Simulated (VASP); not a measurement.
# Ni2Ge (Fd-3m) in VASP: relaxation of cell and atoms with PBE

Aim: the relaxation of cell and atoms of Ni2Ge with PBE.

All numbers are computed with VASP 6.6.1; they aren't measurements. Logs are shortened: lines on timing, memory, paths and dates and some standing lists are left out, and cuts for length are marked.

### Step 1. The structure

The structure is cubic, space group Fd-3m (No. 227). Conventional cell: a = 6.678 Å, b = 6.678 Å, c = 6.678 Å, α = 90.00°, β = 90.00°, γ = 90.00°. Around Ni (site symmetry -3m) lie 6 Ni at 2.36 Å. Ge (site symmetry -43m) is surrounded by 12 Ni at 2.77 Å and 4 Ge at 2.89 Å.

The cell was built by a generator and needn't be a form met in nature.

### Step 2. Relaxation of cell and atoms, PBE, collinear spin, ferromagnetic start

File INCAR:

```
SYSTEM = Ni2Ge
PREC = Normal
ENCUT = 520
EDIFF = 1E-4
ISMEAR = 0
SIGMA = 0.15
LREAL = .False.
LASPH = .True.
NELM = 60
ALGO = Fast
ISIF = 3
LWAVE = .False.
LCHARG = .False.
ISPIN = 2
MAGMOM = 1 1 1 1 0 0
LORBIT = 11
LMAXMIX = 4
GGA = PE
IBRION = 2
NSW = 24
EDIFFG = -0.08
```

File KPOINTS:

```
Automatic mesh
0
Gamma
  5 5 5
  0 0 0
```

File POSCAR:

```
Ni2Ge
1.0
    0.0000000000      3.3390768200      3.3390768200
    3.3390768200      0.0000000000      3.3390768200
    3.3390768200      3.3390768200      0.0000000000
Ni Ge
4 2
Direct
    0.6250000000      0.6250000000      0.6250000000
    0.1250000000      0.6250000000      0.6250000000
    0.6250000000      0.6250000000      0.1250000000
    0.6250000000      0.1250000000      0.6250000000
    0.0000000000      0.0000000000      0.0000000000
    0.2500000000      0.2500000000      0.2500000000
```

Potentials or basis: VASP PAW PBE potentials, release 64 (Ni, Ge_d).

Run with:

```sh
$ cat potpaw_PBE.64/Ni/POTCAR potpaw_PBE.64/Ge_d/POTCAR > POTCAR
$ mpirun -np 1 vasp_std > vasp.out
```

OUTCAR:

```text
SYSTEM = Ni2Ge
   PREC = Normal
   ENCUT = 520
   EDIFF = 1E-4
   ISMEAR = 0
   LREAL = .False.
   LASPH = .True.
   NELM = 60
   ISIF = 3
   ISPIN = 2
   LORBIT = 11
   GGA = PE
   IBRION = 2
   NSW = 24
   EDIFFG = -0.08

 ion  position               nearest neighbor table
   1  0.625  0.625  0.625-   2 2.36   3 2.36   4 2.36   3 2.36   4 2.36   2 2.36   6 2.77   5 2.77
                             6 2.77   5 2.77   6 2.77   5 2.77
   2  0.125  0.625  0.625-   1 2.36   3 2.36   4 2.36   1 2.36   3 2.36   4 2.36   5 2.77   6 2.77
                             5 2.77   6 2.77   6 2.77   5 2.77
   3  0.625  0.625  0.125-   1 2.36   1 2.36   2 2.36   4 2.36   4 2.36   2 2.36   6 2.77   5 2.77
                             6 2.77   5 2.77   6 2.77   5 2.77
   4  0.625  0.125  0.625-   1 2.36   3 2.36   1 2.36   2 2.36   3 2.36   2 2.36   6 2.77   5 2.77
                             6 2.77   5 2.77   6 2.77   5 2.77
   5  0.000  0.000  0.000-   3 2.77   4 2.77   2 2.77   3 2.77   1 2.77   2 2.77   4 2.77   1 2.77
                             1 2.77   2 2.77   3 2.77   4 2.77   6 2.89   6 2.89   6 2.89   6 2.89
   6  0.250  0.250  0.250-   1 2.77   2 2.77   4 2.77   2 2.77   3 2.77   3 2.77   4 2.77   2 2.77
                             3 2.77   1 2.77   4 2.77   1 2.77   5 2.89   5 2.89   5 2.89   5 2.89

  LATTYP: Found a face centered cubic cell.
 ALAT       =     6.6781536400

  Lattice vectors:

 A1 = (   0.0000000000,   3.3390768200,   3.3390768200)
 A2 = (   3.3390768200,   0.0000000000,   3.3390768200)
 A3 = (   3.3390768200,   3.3390768200,   0.0000000000)

Analysis of symmetry for initial positions (statically):
=====================================================================
 Subroutine PRICEL returns:
 Original cell was already a primitive cell.

 Routine SETGRP: Setting up the symmetry group for a
 face centered cubic supercell.

 Subroutine GETGRP returns: Found 48 space group operations
 (whereof 24 operations were pure point group operations)
 out of a pool of 48 trial point group operations.

The static configuration has the point symmetry T_d .
 The point group associated with its full space group is O_h .

Analysis of symmetry for dynamics (positions and initial velocities):
=====================================================================
 Subroutine PRICEL returns:
 Original cell was already a primitive cell.

 Routine SETGRP: Setting up the symmetry group for a
 face centered cubic supercell.

 Subroutine GETGRP returns: Found 48 space group operations
 (whereof 24 operations were pure point group operations)
 out of a pool of 48 trial point group operations.

The dynamic configuration has the point symmetry T_d .
 The point group associated with its full space group is O_h .

Analysis of structural, dynamic, and magnetic symmetry:
=====================================================================
 Subroutine PRICEL returns:
 Original cell was already a primitive cell.

 Routine SETGRP: Setting up the symmetry group for a
 face centered cubic supercell.

 Subroutine GETGRP returns: Found 48 space group operations
 (whereof 24 operations were pure point group operations)
 out of a pool of 48 trial point group operations.

The overall configuration has the point symmetry T_d .
 The point group associated with its full space group is O_h .

 Subroutine INISYM returns: Found 48 space group operations
 (whereof 24 operations are pure point group operations),
 and found     1 'primitive' translations

----------------------------------------------------------------------------------------

                                     Primitive cell

  volume of cell :      74.4576

  direct lattice vectors                    reciprocal lattice vectors
     0.000000000  3.339076820  3.339076820    -0.149741988  0.149741988  0.149741988
     3.339076820  0.000000000  3.339076820     0.149741988 -0.149741988  0.149741988
     3.339076820  3.339076820  0.000000000     0.149741988  0.149741988 -0.149741988

  length of vectors
     4.722167725  4.722167725  4.722167725     0.259360731  0.259360731  0.259360731

  position of ions in fractional coordinates (direct lattice)
     0.625000000  0.625000000  0.625000000
     0.125000000  0.625000000  0.625000000
     0.625000000  0.625000000  0.125000000
     0.625000000  0.125000000  0.625000000
     0.000000000  0.000000000  0.000000000
     0.250000000  0.250000000  0.250000000

  ion indices of the primitive-cell ions
   primitive index   ion index
                 1           1
                 2           2
                 3           3
[... 33 lines left out ...]
  0.200000  0.000000  0.000000      8.000000
  0.400000  0.000000  0.000000      8.000000
  0.200000  0.200000  0.000000      6.000000
  0.400000  0.200000  0.000000     24.000000
 -0.400000  0.200000  0.000000     24.000000
 -0.200000  0.200000  0.000000     12.000000
  0.400000  0.400000  0.000000      6.000000
 -0.400000  0.400000  0.000000     12.000000
 -0.400000  0.400000  0.200000     24.000000
   k-points           NKPTS =     10   k-points in BZ     NKDIM =     10   number of bands    NBANDS=     42
   number of dos      NEDOS =    301   number of ions     NIONS =      6
   total plane-waves  NPLWV =  21952
   dimension x,y,z NGX =    28 NGY =   28 NGZ =   28
   dimension x,y,z NGXF=    56 NGYF=   56 NGZF=   56
   ions per type =               4   2
   NGX,Y,Z   is equivalent  to a cutoff of   9.86,  9.86,  9.86 a.u.
   NGXF,Y,Z  is equivalent  to a cutoff of  19.72, 19.72, 19.72 a.u.
 SYSTEM =  Ni2Ge
   PREC   = normal    normal or accurate (medium, high low for compatibility)
   ISTART =      0    job   : 0-new  1-cont  2-samecut
   ICHARG =      2    charge: 1-file 2-atom 10-const
   ISPIN  =      2    spin polarized calculation?
   LNONCOLLINEAR =      F non collinear calculations
   LSORBIT =      F    spin-orbit coupling
   LASPH  =      T    aspherical Exc in radial PAW
   ENCUT  =  520.0 eV  38.22 Ry    6.18 a.u.   8.78  8.78  8.78*2*pi/ulx,y,z
   NELM   =     60;   NELMIN=  2; NELMDL= -5     # of ELM steps
   EDIFF  = 0.1E-03   stopping-criterion for ELM
   LREAL  =      F    real-space projection
   EDIFFG = -.8E-01   stopping-criterion for IOM
   NSW    =     24    number of steps for IOM
   IBRION =      2    ionic relax: 0-MD 1-quasi-New 2-CG
   NFREE  =      1    steps in history (QN), initial steepest desc. (CG)
   ISIF   =      3    stress and relaxation
   ISYM   =      2    0-nonsym 1-usesym 2-fastsym
   POTIM  = 0.5000    time-step for ionic-motion
   TEBEG  =    0.0;   TEEND  =   0.0 temperature during run
   PSTRESS=    0.0 pullay stress
   NELECT =      68.0000    total number of electrons
   NUPDOWN=      -1.0000    fix difference up-down
   EMIN   =  10.00;   EMAX   =-10.00  energy-range for DOS
   EFERMI =   0.00;   METHOD = LEGACY
   ISMEAR =     0;   SIGMA  =   0.15  broadening in eV -4-tet -1-fermi 0-gaus
   EFERMI_NEDOS =   21; number of points for ismear=-14 and -15
   IALGO  =     68    algorithm
   IMIX   =      4    mixing-type and parameters
     AMIX     =   0.40;   BMIX     =  1.00
     AMIX_MAG =   1.60;   BMIX_MAG =  1.00
  volume/ion in A,a.u.               =      12.41        83.74
  Fermi-wavevector in a.u.,A,eV,Ry     =   1.588332  3.001513 34.324775  2.522800
  Thomas-Fermi vector in A             =   2.687352
   LORBIT       =     11    0 simple, 1 ext, 2 COOP (PROOUT), +10 PAW based schemes
   GGA     = PE    functional components
   LHFCALC =     F    Hartree Fock is set to
   AEXX    =    0.0000 exact exchange contribution
   IVDW    =     0    specifies the selected vdW correction
   LEPSILON=     F    determine dielectric tensor
   LRPA    =     F    only Hartree local field effects (RPA)
 conjugate gradient relaxation of ions
 spin polarized calculation
 RMM-DIIS sequential band-by-band and
 Gauss-broadening in eV      SIGMA  =   0.15
  energy-cutoff  :      520.00
  volume of cell :       74.46
 maximum number of plane-waves:      2018
   NGX = 17   NGY = 17   NGZ = 17

--------------------------------------- Ionic step        1  -------------------------------------------

 number of electron      68.0000212 magnetization      -0.0224417

 number of electron      68.0000213 magnetization       0.0017317

 Free energy of the ion-electron system (eV)
  ---------------------------------------------------
  ext. energy  EPLUGINS =         0.00000000
  ---------------------------------------------------
  free energy    TOTEN  =       -30.67677129 eV

  energy without entropy =      -30.64470268  energy(sigma->0) =      -30.66073699

------------------------ aborting loop because EDIFF is reached ----------------------------------------

  FORCE on cell =-STRESS in cart. coord.  units (eV):
  Direction    XX          YY          ZZ          XY          YZ          ZX
  --------------------------------------------------------------------------------------
  -------------------------------------------------------------------------------------
  Total        2.0935676      2.0935676      2.0935676     -0.0000000     -0.0000000      0.0000000
  in kB       45.0493312     45.0493312     45.0493312     -0.0000000     -0.0000000      0.0000000
  external PRESSURE =      45.0493312 kB  Pullay stress =       0.0000000 kB
[... 71 lines left out ...]
 number of electron      68.0000238 magnetization       0.0001305

 number of electron      68.0000238 magnetization      -0.0000149

 Free energy of the ion-electron system (eV)
  ---------------------------------------------------
  ext. energy  EPLUGINS =         0.00000000
  ---------------------------------------------------
  free energy    TOTEN  =       -30.71196759 eV

  energy without entropy =      -30.67718021  energy(sigma->0) =      -30.69457390

 E-fermi :   8.9768     XC(G=0): -12.6829

 val. band max:        8.9343760728   @ k =   0.2000   0.0000   0.0000
 cond. band min:       9.0957445789   @ k =   0.4000   0.0000   0.0000
 fundamental gap:      0.1613685061
 Fermi energy:         8.9767956724

 spin component 1

 k-point     1 :       0.0000    0.0000    0.0000
  band No.  band energies     occupation
      1     -15.9477      1.00000
      2     -15.9477      1.00000
      3     -15.9477      1.00000
      4     -15.9403      1.00000
      5     -15.9403      1.00000
      6     -15.8894      1.00000
[... 439 lines left out ...]
     41      15.6523      0.00000
     42      16.0440      0.00000
 Fermi energy:         8.9767956724

 spin component 2

 k-point     1 :       0.0000    0.0000    0.0000
  band No.  band energies     occupation
      1     -15.9476      1.00000
      2     -15.9476      1.00000
      3     -15.9476      1.00000
      4     -15.9403      1.00000
      5     -15.9403      1.00000
      6     -15.8894      1.00000
[... 472 lines left out ...]
  FREE ENERGIE OF THE ION-ELECTRON SYSTEM (eV)
  ---------------------------------------------------
  free  energy   TOTEN  =       -30.7119675925 eV

  energy  without entropy=      -30.6771802129  energy(sigma->0) =      -30.69457390

 reached required accuracy - stopping structural energy minimisation

 total charge

# of ion       s       p       d       tot
------------------------------------------
    1        0.484   0.477   8.400   9.361
    2        0.484   0.477   8.400   9.361
    3        0.484   0.477   8.400   9.361
    4        0.484   0.477   8.400   9.361
    5        1.194   0.929  10.062  12.185
    6        1.194   0.929  10.062  12.185
--------------------------------------------------
tot          4.324   3.767  53.722  61.813

 magnetization (x)

# of ion       s       p       d       tot
------------------------------------------
    1        0.000   0.000  -0.000  -0.000
    2        0.000   0.000  -0.000  -0.000
    3        0.000   0.000  -0.000  -0.000
    4        0.000   0.000  -0.000  -0.000
    5       -0.000  -0.000   0.000  -0.000
    6       -0.000  -0.000   0.000  -0.000
--------------------------------------------------
tot         -0.000   0.000  -0.000  -0.000
```

Wall time 2 min (1 thread of Intel Xeon Platinum 8259CL at 2.50GHz (Skylake/Cascade Lake), shared host); peak memory 0.2 GiB.

What came out:

- Free energy: -30.7120 eV
- Relaxed volume: 12.81 Å³/atom
- Relaxed cell: a = 4.772 Å, b = 4.772 Å, c = 4.772 Å, α = 60.00°, β = 60.00°, γ = 60.00°
- Space group after relaxing (to 0.05 Å): Fd-3m (No. 227)
- Energy gained by relaxing: 5.9 meV/atom
- Ionic steps: 3
- Pressure after relaxing: -0.7 GPa
- Band gap on the k mesh: none (metal or under the smearing width)
- Net moment: 0.00 μB per cell
- Valence electrons inside the program's atomic spheres: Ni 9.36; Ge 12.19

Step by step:
```csv
step,energy change (eV),largest force (eV/Å),pressure (GPa),volume (Å³)
1,0.0000,0.0000,4.50,74.46
2,-0.0227,0.0000,-1.41,78.28
3,-0.0352,0.0000,-0.73,76.83
```

Final structure:
```
Ni Ge
1.0
     0.00000    3.37418    3.37418
     3.37418    0.00000    3.37418
     3.37418    3.37418    0.00000
Ni Ge
4 2
Direct
  0.62500 0.62500 0.62500
  0.12500 0.62500 0.62500
  0.62500 0.62500 0.12500
  0.62500 0.12500 0.62500
  0.00000 0.00000 0.00000
  0.25000 0.25000 0.25000
```

Caveat: the relaxation stopped at a loose force limit of 0.08 eV/Å, so its end isn't a converged minimum.
